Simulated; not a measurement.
The numbers come from plane-wave PAW DFT: PBE, no spin polarisation, 420 eV, 5×5×5 Γ-centred k points, fermi-dirac occupations (width 0.1 eV). Nothing was relaxed.

Computed maps in the lattice plane spanned by b (left to right, 6.55 Å, 20 points from zero) and c (bottom to top, 6.55 Å, 20 points from zero), 90° apart, at height 0.000 along a. The fields are smooth PAW ones with compensation charges, not the true ones near nuclei.

Valence density. Digits on a logarithmic scale: 0 up to 0.03 e/Å³, each further digit a factor of 1.6, 9 from 1.3 e/Å³ up:
```
99975444556677666799
99864333456788765689
87653323346788765567
66554322345677654345
56665433345666543334
56776543456655432234
67887655678765332334
67887656899986433345
66776667999997544455
66665568999998655666
65544457999997666776
65433346899986567887
64332335678765567887
54322345566543456776
54333456665433345666
65434567765432234556
87655678876433233567
99865678876543334689
99976667766554445799
99986556666666556899
```

ELF. Ten even steps from '0' (0.00) to '9' (0.82):
```
26982145566667863896
99951023456677873599
98521111357778984258
33344311247889984112
46788731014678873101
78899841123334431124
77789842589852111135
66778735999995102345
66678638962698214556
76677439920299347766
66554128962698368766
65432015999995378776
75311112589852489877
74211344333211489988
41013788764101378876
32114899887421134433
98524898777531111258
99953787766543201599
26983687666655412896
02993477667667743992
```

Task: The cell is LaAs2. Which atoms lie within 0.2 Å of this plane, and where (fractions of b and c)?

Result: La at (0.00, 0.00), La at (0.50, 0.50). The whole cell:
```yaml
crystal:
  lattice:
    - [6.54516, 0.00000, 0.00000]
    - [0.00000, 6.54516, 0.00000]
    - [0.00000, 0.00000, 6.54516]
  atoms:
    - { symbol: La, position: [0.00000, 0.00000, 0.00000] }
    - { symbol: La, position: [0.50000, 0.00000, 0.50000] }
    - { symbol: La, position: [0.50000, 0.50000, 0.00000] }
    - { symbol: La, position: [0.00000, 0.50000, 0.50000] }
    - { symbol: As, position: [0.38317, 0.38317, 0.38317] }
    - { symbol: As, position: [0.11683, 0.61683, 0.88317] }
    - { symbol: As, position: [0.88317, 0.11683, 0.61683] }
    - { symbol: As, position: [0.61683, 0.88317, 0.11683] }
    - { symbol: As, position: [0.61683, 0.61683, 0.61683] }
    - { symbol: As, position: [0.88317, 0.38317, 0.11683] }
    - { symbol: As, position: [0.11683, 0.88317, 0.38317] }
    - { symbol: As, position: [0.38317, 0.11683, 0.88317] }
```

Origin: a known structure type with other elements, at an estimated volume, so it need not be a known compound. Caveats: many states at the Fermi level without spin polarisation, so a magnetic state may lie lower; atoms or cell far from equilibrium; f levels without a U or exact exchange are poorly placed.

Run time: the run behind this (12 atoms in its input) took 2.7 min of wall time on one thread of Arm Neoverse V2, with a peak memory of 1.1 GiB. Command: `dft run input.yaml --threads 1 --pin off --max-ram 2560MiB --backend cpu --events-out ev --progress --plain --runs-dir out`. The host was shared with other jobs. The program was a development build.
